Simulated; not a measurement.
The elements of this relaxed trial crystal are hidden behind letters.

```
lattice vectors (Å)
   4.2083    0.0000    0.0000
  -2.1042    3.6445    0.0000
   0.0000    0.0000   10.2899
fractional positions
X 0.0000 0.0000 0.0016
X 0.6667 0.3333 0.3331
Z 0.3333 0.6667 0.6659
Q 0.0000 0.0000 0.7520
Q 0.3333 0.6667 0.4142
Q 0.6667 0.3333 0.0832
```

Theory: DFT PBE, scalar-relativistic, plane waves, PAW. The final run on the 6-atom cell used 420 eV, a Γ-centred 12×12×4 mesh, 0.02 eV smearing and no spin polarisation.

- Space group: P3m1 (No. 156)
- Conventional cell: a = 4.208 Å, c = 10.290 Å
- Volume per atom: 26.30 Å³
- Density: 5.49 g/cm³
- Energy over the elements: −0.489 eV/atom
- Gap on the 12×12×4 mesh of the 6-atom cell: 0.36 eV

Energies are uncorrected and count from the elements' standard states at the same level.

Task: X is a d-block element of period 5, Z is a d-block element of period 6 and Q is a p-block element of period 3. Which elements are they?

Result: X = Cd, Z = Hg, Q = S, so the formula is Cd2HgS3. Density times volume gives a mean mass of 5.49 × 26.30/1.6605 = 87.0 u per atom, and this set has 86.9 u. Around Cd on its first site lie 4 S at 2.57 Å; Hg has 4 S at 2.59 Å; around S on its first site lie 1 Cd at 2.57 Å and 3 Hg at 2.59 Å; 3 more sites not described. Other sets within the hints have nearly the same mass, so mass alone doesn't settle it; this one was computed.

Spin–orbit coupling, which can matter for Hg, is left out. Kohn–Sham gaps at this level usually fall short of measured ones. The missing spin–orbit coupling can work the other way here. A later test with randomly moved atoms came back to the same energy, though modes that don't fit the test's cell weren't probed.

Wall-clock times with 6 atoms in the input, where recorded: PBE single point, 7.3 s; PBE cell relaxation (2 runs), 29 s to 3.3 min each. They ran on one thread of Arm Neoverse V1. Launch command: `dft run input.yaml --threads 1 --pin off --max-ram 2560MiB --backend cpu --events-out ev --progress --plain --runs-dir out`. The times give a sense of scale, and aren't a controlled comparison. The hosts were shared with other jobs. The program was a development build.
